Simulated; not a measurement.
Molecular dynamics on a 2×2×1 supercell (16 atoms) of Ga2SbAs (ordering on zincblende), relaxed with r2SCAN. Forces come from PBE in a plane-wave code: a Langevin thermostat at fixed volume, 1700 K, steps of 2 fs. Spin polarisation is off, nuclei are classical, and the run is far too short for thermal averages. The structure comes from a prototype and may be hypothetical.

```yaml
crystal:
  lattice:
    - [8.3566440903, 0.0, 0.0]
    - [0.0, 8.3566440903, 0.0]
    - [0.0, 0.0, 5.8968010776]
  atoms:
    - { symbol: As, position: [0.0, 0.0, 0.0] }
    - { symbol: Ga, position: [0.0, 0.25, 0.7670796074] }
    - { symbol: Sb, position: [0.25, 0.25, 0.5] }
    - { symbol: Ga, position: [0.25, 0.0, 0.2329203926] }
    - { symbol: As, position: [0.0, 0.5, 0.0] }
    - { symbol: Ga, position: [0.0, 0.75, 0.7670796074] }
    - { symbol: Sb, position: [0.25, 0.75, 0.5] }
    - { symbol: Ga, position: [0.25, 0.5, 0.2329203926] }
    - { symbol: As, position: [0.5, 0.0, 0.0] }
    - { symbol: Ga, position: [0.5, 0.25, 0.7670796074] }
    - { symbol: Sb, position: [0.75, 0.25, 0.5] }
    - { symbol: Ga, position: [0.75, 0.0, 0.2329203926] }
    - { symbol: As, position: [0.5, 0.5, 0.0] }
    - { symbol: Ga, position: [0.5, 0.75, 0.7670796074] }
    - { symbol: Sb, position: [0.75, 0.75, 0.5] }
    - { symbol: Ga, position: [0.75, 0.5, 0.2329203926] }
kpoints:
  mp_grid: { grid: [2, 2, 2] }
hamiltonian:
  xc: pbe
scf:
  occupations: { method: fermi_dirac, width: 0.146 }
md:
  ensemble: nvt_langevin
  temperature: 1700
  timestep: 2.0
  n_steps: 20
  initial_velocities: maxwell_boltzmann
  seed: 6234
```

Run as `dft run input.yaml --threads 4 --pin off --max-ram 3686MiB --backend cpu --events-out ev --progress --plain --runs-dir out`. Wall time 3.7 min on 4 threads of Arm Neoverse N1, with other jobs on the host; peak host memory 1.8 GiB.

```tsv
step	t (fs)	T (K)	free energy F from step 0 (meV/atom)	kinetic energy (meV/atom)	largest force (eV/Å)
0	0	1594	0.0	206.0	0.11
1	2	1462	0.9	188.9	0.29
2	4	1406	3.4	181.8	0.53
3	6	1622	7.8	209.7	0.75
4	8	1779	14.2	230.0	0.95
5	10	1879	22.6	242.9	1.14
6	12	1840	32.9	237.9	1.44
7	14	1805	44.9	233.4	1.77
8	16	1596	57.9	206.3	2.11
9	18	1576	71.0	203.7	2.41
10	20	1636	84.2	211.4	2.70
11	22	1419	97.3	183.4	2.99
12	24	1410	110.7	182.3	3.34
13	26	1375	124.5	177.7	3.71
14	28	1385	137.4	179.0	4.01
15	30	1333	149.0	172.3	4.22
16	32	1317	158.7	170.3	4.27
17	34	1318	166.7	170.4	4.23
18	36	1301	174.2	168.2	4.16
19	38	1309	180.5	169.2	4.03
20	40	1164	185.2	150.4	3.84
```

The temperature goes from 1594 K to 1164 K in 40 fs. The thermostat hasn't had time to restore it. By the last step the atoms have moved 0.24 Å in the root mean square, the drift of the whole cell taken out, 0.46 Å at most.

Positions (Å) and forces (eV/Å) at step 20:
```
As   0.007  -0.064  -0.099    -0.266  -0.031   0.366
Ga  -0.139   1.965   4.446     1.120   0.487   2.386
Sb   1.934   1.941   3.152     1.311   1.551  -1.115
Ga   2.016   0.287   1.240     0.407  -0.932   0.143
As  -0.091   4.121  -0.015     0.959  -0.513   0.037
Ga  -0.031   6.162   4.551     0.915   0.198  -0.151
Sb   2.091   6.393   2.842     0.357   0.535   1.183
Ga   2.130   4.507   1.192     0.033  -1.591  -0.453
As   4.309   0.154   0.200    -3.039  -1.063  -2.092
Ga   4.129   1.982   4.512     0.284   0.394  -0.019
Sb   6.342   1.919   3.028    -2.529  -0.867  -0.916
Ga   6.235   0.020   1.209     2.804  -0.646   1.867
As   4.301   4.106  -0.085     0.001  -0.469   1.306
Ga   4.390   6.061   4.482    -2.072   1.062   0.614
Sb   6.320   6.278   3.043     0.685   0.212  -2.147
Ga   6.561   3.961   1.683    -0.972   1.671  -1.010
```
